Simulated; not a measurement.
Method: DFT PBE, scalar-relativistic, plane waves, PAW. Settings: cutoff 420 eV, Γ-centred meshes spaced at most about 0.3 Å⁻¹, and about 0.25 Å⁻¹ or finer for metals (2π included), Gaussian smearing. No spin polarisation.

Each guess is relaxed in cell and atoms at zero pressure, on a coarse mesh first where it starts far from rest and then on a converged one. The steps can't lower the symmetry of the start, but it can rise. Energies are static (0 K, no zero-point motion).

Two unrelaxed guesses for Ge2Sb3Se:

A.

```xyz
6
Lattice="4.7194 0.0000 0.0000 -2.3597 4.0871 0.0000 0.0000 0.0000 8.0030" Properties=species:S:1:pos:R:3 pbc="T T T"
Ge    0.0000    2.7247    6.4069
Ge    2.3597    1.3624    1.5960
Sb    0.0000    2.7247    1.1644
Sb    2.3597    1.3624    6.8385
Sb    0.0000    0.0000    0.0000
Se    0.0000    0.0000    4.0015
```

B.

```xyz
6
Lattice="5.1765 0.0000 0.0000 -2.5883 4.4830 0.0000 0.0000 0.0000 6.6446" Properties=species:S:1:pos:R:3 pbc="T T T"
Ge    0.0000    2.9887    0.0000
Ge    2.5883    1.4943    0.0000
Sb    2.5883    0.0000    3.3223
Sb   -1.2941    2.2415    3.3223
Sb    1.2941    2.2415    3.3223
Se    0.0000    0.0000    3.3223
```

Question: Do they relax into the same structure? If not, which is lower?

Answer: No. A ends lower, by 117 meV/atom. A: P-3m1 at 25.7 Å³/atom → P-3m1 at 24.0 Å³/atom; B: P6/mmm at 25.7 Å³/atom → P6/mmm at 28.2 Å³/atom. The shortest distance is 2.83 Å (Ge–Sb) in the end of A and 2.95 Å (Ge–Sb) in the end of B. End of A. Conventional cell: a = 5.116 Å, c = 6.340 Å. Ge has 1 Sb at 2.83 Å, 3 Sb at 3.06 Å, 3 Se at 3.12 Å, 4 Sb at 3.51–3.66 Å and 3 Ge at 3.58 Å; around Sb on a site of symmetry 3m lie 1 Ge at 2.83 Å, 3 Ge at 3.06 Å, 3 Sb at 3.25 Å, 3 Se at 3.47 Å and 1 Ge at 3.51 Å; Se is surrounded by 6 Ge at 3.12 Å, 2 Sb at 3.17 Å and 6 Sb at 3.47 Å; 1 more site not described. End of B. Conventional cell: a = 6.568 Å, c = 4.530 Å. Around Ge lie 6 Sb at 2.95 Å; around Sb lie 4 Ge at 2.95 Å, 2 Se at 3.28 Å and 4 Sb at 3.28 Å; Se is surrounded by 6 Sb at 3.28 Å.

Ends held by symmetry can be saddle points. Neither end is the lowest form computed: that has space group P-4m2 (No. 115) and lies 39 meV/atom below the better end. Even the lowest of the cells shown lies +0.24 eV/atom against the elements. These runs have no spin–orbit coupling, which can matter for Sb. Some candidate types were left out of the draw beforehand, so a known form may be missing.
